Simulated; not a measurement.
Method: DFT PBE, scalar-relativistic, plane waves, PAW. All cells share a 420 eV cutoff and Γ-centred k meshes spaced at most about 0.3 Å⁻¹ (about 0.25 or finer for metals, 2π included). Collinear spin in cells that started with moments and kept them past the coarse steps, no spin elsewhere.

These are static total energies at zero pressure. All come from trial cells, and lower structures may exist.

Task: Order these relaxed structures of Si₅C by energy, lowest first, with the energy over the lowest of them.
1.

```
CELL_PARAMETERS angstrom
4.69793 0.00000 0.00000
-2.34896 4.06853 0.00000
0.00000 0.00000 4.73491
ATOMIC_POSITIONS crystal
Si 0.50000 0.00000 0.50000
Si 0.50000 0.50000 0.50000
Si 0.00000 0.50000 0.50000
Si 0.33333 0.66667 0.00000
Si 0.66667 0.33333 0.00000
C 0.00000 0.00000 0.00000
```

2.

```
CELL_PARAMETERS angstrom
3.36033 0.00000 0.00000
0.00000 3.49852 0.00000
0.00000 0.00000 7.36915
ATOMIC_POSITIONS crystal
Si 0.50000 0.50000 0.33750
Si 0.00000 0.00000 0.25190
Si 0.50000 0.50000 0.66250
Si 0.00000 0.00000 0.74810
Si 0.50000 0.50000 0.00000
C 0.00000 0.00000 0.00000
```

3.

```
CELL_PARAMETERS angstrom
4.43584 0.00000 0.00000
-2.21792 3.84155 0.00000
0.00000 0.00000 4.71348
ATOMIC_POSITIONS crystal
Si 0.33333 0.66667 0.00000
Si 0.66667 0.33333 0.00000
Si 0.33333 0.66667 0.50000
Si 0.66667 0.33333 0.50000
Si 0.00000 0.00000 0.50000
C 0.00000 0.00000 0.00000
```

4.

```
CELL_PARAMETERS angstrom
5.37036 0.00000 0.00000
0.00000 4.87803 0.00000
-0.01068 0.00000 6.96097
ATOMIC_POSITIONS crystal
Si 0.99776 0.76169 0.53191
Si 0.86949 0.38962 0.14995
Si 0.00224 0.26169 0.46809
Si 0.13051 0.88962 0.85005
Si 0.99259 0.88145 0.17946
Si 0.00741 0.38145 0.82054
Si 0.57284 0.70200 0.65941
Si 0.53536 0.82583 0.12817
Si 0.42716 0.20200 0.34059
Si 0.46464 0.32583 0.87183
C 0.48434 0.93931 0.86727
C 0.51566 0.43931 0.13273
```

Result: 4 (0 meV/atom), 2 (138 meV/atom), 3 (435 meV/atom), 1 (967 meV/atom). Forms: 4 P2_1; 2 Pmmm; 3 P6/mmm; 1 P6/mmm. Counting Si atoms around C (those within 1.25 times the shortest such distance or 1.15 times the sum of covalent radii; a plus sign parts nearer from farther groups; the shortest distance is added where it is long for a bond): cell 4 has C 4; cell 2 has C 2; cell 3 has C 8 from 2.4 Å; cell 1 has C 6+12 from 2.7 Å. Cell 4 holds Si–Si bonds in all directions (shortest 2.41 Å); cell 2 holds Si–Si bonds in all directions (shortest 2.40 Å); cell 3 holds Si–Si chains (shortest 2.36 Å); cell 1 holds Si–Si nets (shortest 2.35 Å). Even the lowest lies +0.41 eV/atom against the elements.

Cells relaxed within their symmetry can be saddle points. The P2_1 cell of Si5C came from shaking the P6/mmm one. Some candidate types were left out of the draw beforehand, so a known form may be missing.

Timing: 4 of the runs behind this (PBE cell relaxation; inputs of 6 to 12 atoms) took 14 s to 2.5 min of wall time each, on one thread of AMD EPYC 9B45 (Zen 5). Launch command: `dft run input.yaml --threads 1 --pin off --max-ram 2560MiB --backend cpu --events-out ev --progress --plain --runs-dir out`. The hosts were shared with other jobs. The program was a development build.
